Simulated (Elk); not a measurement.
**Band table of a virtual crystal with nuclear charges 44.95, 40.05**

```
cell (Å)
  3.4933 0.0000 0.0000
  0.0000 3.4933 0.0000
  0.0000 0.0000 3.4933
atom  nuclear charge  fractional position
  1  44.95  0.0000 0.0000 0.0000
  2  40.05  0.5000 0.5000 0.5000
```

This is a prototype cell at a chosen volume, and whether it is the ground state is a separate question.

Computed with Elk 11.2.3 (with local patches); functional LDA, with spin–orbit coupling. Settings: a Γ-centred 10×10×10 k mesh, Fermi–Dirac smearing of 0.054 eV, R·Kmax = 7.5, lmax = 8, sphere radii Z=44.95 2.40, Z=40.05 2.40 bohr, no spin polarisation. Methods: all-electron APW+lo with Dirac cores.

This run: nuclear charges 44.95 and 40.05.

Fractional nuclear charges stand for the mean of neighbouring elements (virtual-crystal approximation).

Elk's basis wasn't converged run by run.

Path points, in fractions of the reciprocal vectors: Γ (0.000, 0.000, 0.000), X (0.000, 0.500, 0.000), M (0.500, 0.500, 0.000), R (0.500, 0.500, 0.500). The distance column jumps between branches of the path. Levels in eV from the Fermi level; bands 17 to 40, counted from the lowest band of the run. The gap is zero.

```
# k(1/Å) point b17 b18 b19 b20 b21 b22 b23 b24 b25 b26 b27 b28 b29 b30 b31 b32 b33 b34 b35 b36 b37 b38 b39 b40
0.000 Γ -6.24 -6.24 -3.82 -3.82 -3.82 -3.82 -1.91 -1.91 -1.91 -1.91 -1.69 -1.69 0.83 0.83 0.83 0.83 3.15 3.15 3.15 3.15 3.30 3.30 6.48 6.48
0.180 - -6.08 -6.08 -3.75 -3.75 -3.73 -3.73 -1.93 -1.93 -1.89 -1.89 -1.69 -1.69 0.70 0.70 0.88 0.88 2.73 2.73 2.83 2.83 3.14 3.14 6.19 6.19
0.360 - -5.61 -5.61 -3.55 -3.55 -3.47 -3.47 -1.96 -1.96 -1.87 -1.87 -1.64 -1.64 0.35 0.35 0.96 0.96 1.96 1.96 2.07 2.07 2.93 2.93 5.04 5.04
0.540 - -4.89 -4.89 -3.24 -3.24 -3.16 -3.16 -1.99 -1.99 -1.87 -1.87 -1.53 -1.53 -0.14 -0.14 0.81 0.81 1.26 1.26 1.37 1.37 2.69 2.69 4.14 4.14
0.719 - -4.06 -4.06 -3.02 -3.02 -2.90 -2.90 -2.01 -2.01 -1.86 -1.86 -1.43 -1.43 -0.61 -0.61 0.30 0.30 0.79 0.79 0.89 0.89 2.49 2.49 3.91 3.91
0.899 X -3.46 -3.46 -3.17 -3.17 -2.73 -2.73 -2.01 -2.01 -1.84 -1.84 -1.38 -1.38 -0.84 -0.84 -0.02 -0.02 0.63 0.63 0.73 0.73 2.41 2.41 3.96 3.96
1.079 - -3.45 -3.45 -3.23 -3.23 -2.69 -2.69 -2.05 -2.05 -1.85 -1.85 -1.59 -1.59 -0.55 -0.55 -0.16 -0.16 0.89 0.89 1.00 1.00 2.49 2.49 3.97 3.97
1.259 - -3.56 -3.56 -3.44 -3.44 -2.44 -2.44 -2.25 -2.25 -2.01 -2.01 -1.44 -1.44 -0.34 -0.34 0.07 0.07 1.25 1.25 1.64 1.64 2.68 2.68 3.96 3.96
1.439 - -3.80 -3.80 -3.71 -3.71 -2.54 -2.54 -2.41 -2.41 -1.81 -1.81 -0.64 -0.64 -0.41 -0.41 0.74 0.74 1.36 1.36 2.34 2.34 2.89 2.89 3.88 3.88
1.619 - -4.00 -4.00 -3.91 -3.91 -2.74 -2.74 -2.63 -2.63 -1.14 -1.14 -0.40 -0.40 0.31 0.31 1.12 1.12 1.23 1.23 2.88 2.88 3.04 3.04 3.67 3.67
1.799 M -4.07 -4.07 -3.98 -3.98 -2.82 -2.82 -2.72 -2.72 -0.82 -0.82 -0.29 -0.29 0.85 0.85 0.85 0.85 1.34 1.34 3.08 3.08 3.09 3.09 3.50 3.50
2.011 - -4.01 -4.01 -3.85 -3.85 -2.72 -2.72 -2.58 -2.58 -1.20 -1.20 -0.66 -0.66 0.50 0.50 0.95 0.95 1.24 1.24 2.76 2.76 3.09 3.09 3.79 3.79
2.223 - -4.06 -4.06 -3.49 -3.49 -2.55 -2.55 -2.22 -2.22 -1.93 -1.93 -1.52 -1.52 0.28 0.28 0.85 0.85 1.00 1.00 2.05 2.05 3.08 3.08 4.53 4.53
2.435 - -4.58 -4.58 -3.29 -3.29 -2.72 -2.72 -2.31 -2.31 -2.03 -2.03 -1.69 -1.69 0.46 0.46 0.64 0.64 0.95 0.95 1.53 1.53 3.08 3.08 5.42 5.42
2.647 - -5.39 -5.39 -3.47 -3.47 -3.31 -3.31 -2.09 -2.09 -1.96 -1.96 -1.57 -1.57 0.55 0.55 0.89 0.89 1.44 1.44 1.77 1.77 3.12 3.12 6.18 6.18
2.858 - -6.02 -6.02 -3.72 -3.72 -3.70 -3.70 -1.95 -1.95 -1.89 -1.89 -1.67 -1.67 0.72 0.72 0.84 0.84 2.55 2.55 2.66 2.66 3.17 3.17 6.57 6.57
3.070 Γ -6.24 -6.24 -3.82 -3.82 -3.82 -3.82 -1.91 -1.91 -1.91 -1.91 -1.69 -1.69 0.83 0.83 0.83 0.83 3.15 3.15 3.15 3.15 3.30 3.30 6.48 6.48
3.293 - -6.00 -6.00 -3.70 -3.70 -3.70 -3.70 -1.96 -1.96 -1.90 -1.90 -1.66 -1.66 0.77 0.77 0.79 0.79 2.36 2.36 2.91 2.91 2.99 2.99 6.77 6.77
3.516 - -5.31 -5.31 -3.35 -3.35 -3.34 -3.34 -2.11 -2.11 -2.06 -2.06 -1.61 -1.61 0.73 0.73 0.77 0.77 1.29 1.29 2.39 2.39 2.39 2.39 7.23 7.23
3.738 - -4.33 -4.33 -2.89 -2.89 -2.86 -2.86 -2.34 -2.34 -2.33 -2.33 -2.09 -2.09 0.81 0.81 0.85 0.85 1.47 1.47 1.81 1.81 1.85 1.85 7.40 7.40
3.961 - -3.31 -3.31 -2.81 -2.81 -2.66 -2.66 -2.53 -2.53 -2.35 -2.35 -2.33 -2.33 0.59 0.59 0.62 0.62 1.85 1.85 1.86 1.86 2.67 2.67 7.16 7.16
4.183 - -3.11 -3.11 -2.74 -2.74 -2.68 -2.68 -2.30 -2.30 -2.03 -2.03 -2.02 -2.02 -0.02 -0.02 0.04 0.04 2.52 2.52 2.53 2.53 4.29 4.29 6.31 6.31
4.406 - -2.93 -2.93 -2.76 -2.76 -2.68 -2.68 -1.82 -1.82 -1.79 -1.79 -1.78 -1.78 -0.54 -0.54 -0.51 -0.51 3.26 3.26 3.27 3.27 5.04 5.04 6.07 6.07
4.628 R -2.75 -2.75 -2.75 -2.75 -2.64 -2.64 -1.77 -1.77 -1.66 -1.66 -1.66 -1.66 -0.77 -0.77 -0.77 -0.77 3.59 3.59 3.59 3.59 4.49 4.49 7.31 7.31
4.840 - -2.90 -2.90 -2.78 -2.78 -2.68 -2.68 -1.92 -1.92 -1.88 -1.88 -1.47 -1.47 -0.68 -0.68 -0.48 -0.48 3.17 3.17 3.43 3.43 4.99 4.99 6.45 6.45
5.052 - -3.16 -3.16 -2.93 -2.93 -2.69 -2.69 -2.27 -2.27 -2.14 -2.14 -1.17 -1.17 -0.53 -0.53 0.01 0.01 2.27 2.27 3.04 3.04 5.41 5.41 5.44 5.44
5.264 - -3.30 -3.30 -3.12 -3.12 -2.65 -2.65 -2.49 -2.49 -2.22 -2.22 -1.16 -1.16 -0.40 -0.40 0.40 0.40 1.28 1.28 2.77 2.77 3.99 3.99 4.69 4.69
5.476 - -3.35 -3.35 -3.25 -3.25 -2.68 -2.68 -2.41 -2.41 -2.06 -2.06 -1.45 -1.45 -0.28 -0.28 0.33 0.33 0.61 0.61 2.57 2.57 2.69 2.69 4.18 4.18
5.688 - -3.42 -3.42 -3.22 -3.22 -2.72 -2.72 -2.15 -2.15 -1.80 -1.80 -1.65 -1.65 -0.47 -0.47 -0.15 -0.15 0.67 0.67 1.34 1.34 2.51 2.51 3.98 3.98
5.900 X -3.46 -3.46 -3.17 -3.17 -2.73 -2.73 -2.01 -2.01 -1.84 -1.84 -1.38 -1.38 -0.84 -0.84 -0.02 -0.02 0.63 0.63 0.73 0.73 2.41 2.41 3.96 3.96
7.172 R -2.75 -2.75 -2.75 -2.75 -2.64 -2.64 -1.77 -1.77 -1.66 -1.66 -1.66 -1.66 -0.77 -0.77 -0.77 -0.77 3.59 3.59 3.59 3.59 4.49 4.49 7.31 7.31
7.397 - -2.91 -2.91 -2.81 -2.81 -2.70 -2.70 -2.30 -2.30 -1.44 -1.44 -1.37 -1.37 -0.78 -0.78 -0.48 -0.48 3.01 3.01 3.58 3.58 5.04 5.04 6.61 6.61
7.621 - -3.34 -3.34 -3.22 -3.22 -2.82 -2.82 -2.74 -2.74 -0.81 -0.81 -0.72 -0.72 -0.65 -0.65 -0.30 -0.30 2.10 2.10 3.54 3.54 5.21 5.21 5.26 5.26
7.846 - -3.85 -3.85 -3.79 -3.79 -2.82 -2.82 -2.73 -2.73 -0.81 -0.81 -0.30 -0.30 0.24 0.24 0.25 0.25 1.52 1.52 3.51 3.51 3.84 3.84 3.86 3.86
8.071 M -4.07 -4.07 -3.98 -3.98 -2.82 -2.82 -2.72 -2.72 -0.82 -0.82 -0.29 -0.29 0.85 0.85 0.85 0.85 1.34 1.34 3.08 3.08 3.09 3.09 3.50 3.50
```

Timing: the Elk run behind this (2 atoms in its input) took 3.3 min of wall time on one thread of Arm Neoverse N1. The command was `OMP_NUM_THREADS=1 elk`. The host was shared with other jobs, which can slow a run.
